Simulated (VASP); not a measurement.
Wanted: the native input for a VASP 6.6.1 run.

```
Task                   : relaxation of cell and atoms
Functional             : vdW-DF
Potentials or basis    : VASP PAW PBE potentials, release 64 (Mo_sv, P)
Cutoff                 : 600 eV
k mesh                 : 9 × 9 × 9
Occupations            : fermi-dirac, width 0.05 eV
Spin                   : no spin polarisation
Further INCAR settings : ALGO = Normal; EDIFF = 1e-07; IBRION = 2; EDIFFG = -0.005; NSW = 40; ISIF = 3
```

The structure of MoP lies in POSCAR:

```
MoP
1.0
    0.0000000000      2.6526591200      2.6526591200
    2.6526591200      0.0000000000      2.6526591200
    2.6526591200      2.6526591200      0.0000000000
Mo P
1 1
Direct
    0.5000000000      0.5000000000      0.5000000000
    0.0000000000      0.0000000000      0.0000000000
```

The cell was built by a generator and needn't be a form met in nature.

These files were run (other wordings do the same):

INCAR

```
SYSTEM = MoP
PREC = Accurate ; ENCUT = 600
EDIFF = 1E-7 ; ISMEAR = -1
SIGMA = 0.05 ; LREAL = .False.
LASPH = .True. ; NELM = 100
ALGO = Normal ; ISIF = 3
LWAVE = .False. ; LCHARG = .False.
GGA = RE ; LUSE_VDW = .True.
AGGAC = 0.0 ; IBRION = 2
NSW = 40 ; EDIFFG = -0.005
```

KPOINTS

```
regular mesh
0
Gamma
  9 9 9
  0 0 0
```

Potentials or basis: VASP PAW PBE potentials, release 64 (Mo_sv, P).

Launch:

```sh
$ cat potpaw_PBE.64/Mo_sv/POTCAR potpaw_PBE.64/P/POTCAR > POTCAR
$ mpirun -np 1 vasp_std > vasp.out
```

Results of the run:

* Relaxed volume: 15.84 Å³/atom
* Relaxed cell: a = 3.552 Å, b = 3.552 Å, c = 3.552 Å, α = 60.00°, β = 60.00°, γ = 60.00°
* Space group after relaxing (to 0.05 Å): Fm-3m (No. 225)
* Energy gained by relaxing: 192.3 meV/atom
* Ionic steps: 7
* Pressure after relaxing: 0.0 GPa

Caveat: the volume moved by over 15 % at a fixed basis, so the end points are rough; the PAW data sets were made with another functional, which shifts forces and pressure a little.

Run time: 5.8 min on 1 thread of Intel(R) Xeon(R) Platinum 8488C (Sapphire Rapids), with other jobs on the host, peak memory 0.38 GiB.
